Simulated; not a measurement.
## Relaxing gold (omega (AlB2-type))

All numbers below come from DFT, LDA (PW92), plane waves (420 eV) with PAW, scalar-relativistic. The PAW files were generated under PBE, with cores re-solved for the functional.

k-point mesh 8×8×11, Fermi-Dirac smearing 0.1 eV, no spin polarisation. Cell and atoms relax.

Starting structure:

```yaml
crystal:
  lattice:
    - [4.5761069469, 0.0, 0.0]
    - [-2.2880534735, 3.9630248665, 0.0]
    - [0.0, 0.0, 2.8051535585]
  atoms:
    - { symbol: Au, position: [0.0, 0.0, 0.0] }
    - { symbol: Au, position: [0.3333333333, 0.6666666667, 0.5] }
    - { symbol: Au, position: [0.6666666667, 0.3333333333, 0.5] }
hamiltonian:
  xc: lda
  pseudopotentials:
    kind: paw
    paw:
      Au: "pseudopotentials/Au.paw"
basis:
  ecutwfc: 420
  fft_grid_basis: typed
kpoints:
  mp_grid: { grid: [8, 8, 11], shift: [0, 0, 0] }
magnetization:
  spin_polarized: false
scf:
  occupations: { method: fermi_dirac, width: 0.1 }
relax:
  max_steps: 60
  f_tol: 0.01
  cell: {}
output:
  write_density: true
  write_potential: true
  elf: true
  volumetric_format: npy
```

Question: The pressure at the start is -0.3 GPa. By how much does the volume change?

Answer: From 16.96 to 16.91 Å³ per atom, -0.3 %. The final cell has a = 4.612 Å, c = 2.755 Å (c/a = 0.597).

Question: How much energy does the relaxation gain?

Answer: 4.6 meV per atom.

Path of the relaxation (the plane waves are chosen anew near the end, which can shift the energy a little):

```tsv
step	E − E(final) (meV/atom)	V (Å³/atom)	P (GPa)	max force (eV/Å)
0	4.58	16.957	-0.31	0.000
1	0.88	16.804	1.23	0.000
2	0.32	17.009	-1.03	0.000
3	-0.01	16.906	0.07	0.000
4	-0.01	16.912	0.00	0.000
5	0.00	16.912	0.00	0.000
```

The run behind this (3 atoms in its input) needed 16 s of wall time on 2 threads (processor not recorded). The program was a development build.
